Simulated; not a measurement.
**Mg3MnP3 (Pm-3m) at 2 levels of theory**

One geometry, relaxed with PBE; plane waves with PAW potentials, scalar-relativistic. Collinear spin, ending at 3.5 μB a primitive cell. Gaps are the least over mesh and band path; pressure is positive in compression.

```yaml
crystal:
  lattice:
    - [5.15672, 0.00000, 0.00000]
    - [0.00000, 5.15672, 0.00000]
    - [0.00000, 0.00000, 5.15672]
  atoms:
    - { symbol: Mg, position: [0.00000, 0.50000, 0.50000] }
    - { symbol: Mg, position: [0.50000, 0.00000, 0.50000] }
    - { symbol: Mg, position: [0.50000, 0.50000, 0.00000] }
    - { symbol: Mn, position: [0.00000, 0.00000, 0.00000] }
    - { symbol: P, position: [0.50000, 0.00000, 0.00000] }
    - { symbol: P, position: [0.00000, 0.50000, 0.00000] }
    - { symbol: P, position: [0.00000, 0.00000, 0.50000] }
```

```tsv
level	cutoff (eV)	k mesh	gap (eV)	pressure (GPa)	largest moment (μB)
PBE	420	6×6×6	0	0.0	3.56
```

Q: What comes out on the same cell with PBEsol?

A:
```json
{"level": "PBEsol", "cutoff (eV)": "420", "k mesh": "6×6×6", "gap (eV)": "0", "pressure (GPa)": "-2.0", "largest moment (μB)": "3.54"}
```

It was reached by relaxing an invented guess, and it needn't be the stable form of this composition.

Cost: 4 of the runs behind this (inputs of 7 atoms) needed 14 s to 1.8 min of wall time each, on one thread of Arm Neoverse V1. Among them: PBE cell relaxation (2 runs), 14 to 36 s each; PBEsol single point, 1.8 min. This isn't a like-for-like benchmark. The hosts were shared, and the program was a development build.
